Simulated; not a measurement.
VS2:

```
V S
1.0
     3.46416    0.00000    0.00000
    -1.73208    3.00005    0.00000
     0.00000    0.00000    5.58840
V S
1 2
Direct
  0.00000 0.00000 0.00000
  0.33333 0.66667 0.25200
  0.66667 0.33333 0.74800
```

The cell was built by a generator and isn't the measured one.

```yaml
Program: an electronic-structure code
Task: relaxation of cell and atoms
Functional: RPBE
Potentials_or_basis: built-in PAW
Cutoff: "420 eV (not typed: the program's choice for these potentials)"
k_mesh: 7 × 7 × 4
Occupations: fermi-dirac, width 0.05 eV
Spin: collinear spin, ferromagnetic start
Starting_moments: "[2.0, 0.0, 0.0] μB"
```

At the start: volume 19.36 Å³/atom.

Question: How do energy, volume and symmetry change on relaxing?

Answer: It ends after 18 steps and the volume is 23.53 Å³/atom (+21.5 %); space group P-3m1 (No. 164, to 0.05 Å); moment 0.72 μB per cell.

Step by step:
| step | energy change (eV) | largest force (eV/Å) | volume (Å³) |
| --- | --- | --- | --- |
| 1 | 0.0000 | 0.6627 | 58.08 |
| 2 | -0.1713 | 0.0481 | 57.25 |
| 3 | -0.2386 | 0.0530 | 57.22 |
| 4 | -0.2639 | 0.0314 | 57.15 |
| 5 | -0.2676 | 0.3491 | 60.14 |
| 6 | -0.2759 | 0.0127 | 60.25 |
| 7 | -0.2760 | 0.0011 | 60.11 |
| 8 | -0.2928 | 0.0011 | 60.11 |
| 9 | -0.3040 | 0.0070 | 61.83 |
| 10 | -0.3128 | 0.0419 | 64.28 |
| 11 | -0.3152 | 0.0023 | 66.28 |
| 12 | -0.3151 | 0.0048 | 66.62 |
| 13 | -0.3195 | 0.0033 | 66.62 |
| 14 | -0.3208 | 0.0054 | 67.87 |
| 15 | -0.3212 | 0.0509 | 70.14 |
| 16 | -0.3213 | 0.0230 | 70.61 |
| 17 | -0.3213 | 0.0003 | 70.59 |
| 18 | -0.3224 | 0.0001 | 70.59 |

Final structure:
```cif
data_structure
_symmetry_space_group_name_H-M 'P 1'
_symmetry_Int_Tables_number 1
_cell_length_a 3.2365
_cell_length_b 3.2365
_cell_length_c 7.7820
_cell_angle_alpha 90.000
_cell_angle_beta 90.000
_cell_angle_gamma 120.000
_cell_volume 70.59
loop_
_atom_site_label
_atom_site_type_symbol
_atom_site_fract_x
_atom_site_fract_y
_atom_site_fract_z
_atom_site_occupancy
V1 V 0.00000 0.00000 0.00000 1
S1 S 0.33333 0.66667 0.18833 1
S2 S 0.66667 0.33333 0.81167 1
```

Caveat: the volume moved by over 15 %; the plane-wave basis is chosen anew once the cell has moved, so the energies of steps on either side of that aren't comparable; this functional lacks dispersion, which binds the layers, so the pressure and a relaxed spacing across them are unreliable, and here the layers came unbound; the PAW data sets come from PBE, with cores solved anew for the run's functional, which leaves a small shift of forces and pressure.

The RPBE cell relaxation behind this (3 atoms in its input) took 70 s of wall time on 2 threads of AMD EPYC 7R43 (Zen 3), with a peak memory of 0.41 GiB. The command was `dft run input.yaml --threads 2 --pin off --max-ram 5632MiB --backend cpu --events-out ev --progress --plain --runs-dir out`. The host was shared, and the program was a development build.
